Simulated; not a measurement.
The calculation used an electronic-structure code, DFT PBE, scalar-relativistic, plane waves, PAW. All cells share a 420 eV cutoff and Γ-centred k meshes spaced at most about 0.3 Å⁻¹ (about 0.25 or finer for metals, 2π included). No spin polarisation.

These are static total energies at zero pressure.

Two relaxed structures of ZrSn₂S₃:

A.

```yaml
crystal:
  lattice:
    - [-2.86668, 2.86668, 4.70817]
    - [2.86668, -2.86668, 4.70817]
    - [2.86668, 2.86668, -4.70817]
  atoms:
    - { symbol: Zr, position: [0.50000, 0.50000, 0.00000] }
    - { symbol: Sn, position: [0.75000, 0.25000, 0.50000] }
    - { symbol: Sn, position: [0.25000, 0.75000, 0.50000] }
    - { symbol: S, position: [0.24093, 0.24093, 0.00000] }
    - { symbol: S, position: [0.75908, 0.75908, 0.00000] }
    - { symbol: S, position: [0.00000, 0.00000, 0.00000] }
```

B.

```yaml
crystal:
  lattice:
    - [3.60683, 0.00000, 0.00000]
    - [-1.80341, 3.12360, 0.00000]
    - [0.00000, 0.00000, 12.74032]
  atoms:
    - { symbol: Zr, position: [0.00000, 0.00000, 0.00000] }
    - { symbol: Sn, position: [0.33333, 0.66667, 0.65162] }
    - { symbol: Sn, position: [0.66667, 0.33333, 0.34838] }
    - { symbol: S, position: [0.33333, 0.66667, 0.11954] }
    - { symbol: S, position: [0.66667, 0.33333, 0.88046] }
    - { symbol: S, position: [0.00000, 0.00000, 0.50000] }
```

Question: Which would you expect to be lower, and how large is the difference?

Answer: B is lower, by 1.07 eV/atom. A has space group I4/mmm (No. 139), 25.8 Å³/atom and no gap on its mesh; B has space group P-3m1 (No. 164), 23.9 Å³/atom and no gap. Counting S atoms around Sn and Zr (those within 1.25 times the shortest such distance or 1.15 times the sum of covalent radii, 1.27 where that leaves under three), A has Zr 2, Sn 4 and B has Zr 6, Sn 3. A holds S–S units of three or more atoms (shortest 2.27 Å); in B the shortest S–S distance is 3.61 Å. In A, Zr is surrounded by 2 S at 2.44 Å; around Sn lie 4 S at 2.87 Å; S on a site of symmetry 4mm has 1 S at 2.27 Å, 1 Zr at 2.44 Å and 4 Sn at 2.87 Å; 1 more site not described. In B, Zr has 6 S at 2.58 Å; Sn is surrounded by 3 S at 2.84 Å; S on a site of symmetry 3m is surrounded by 3 Zr at 2.58 Å; 1 more site not described. Both come from invented guesses.

No dispersion correction is applied, so the spacing and binding between layers, chains or molecules are poorly described (P-3m1), and this can change margins and order among such cells. Cells relaxed within their symmetry can be saddle points.
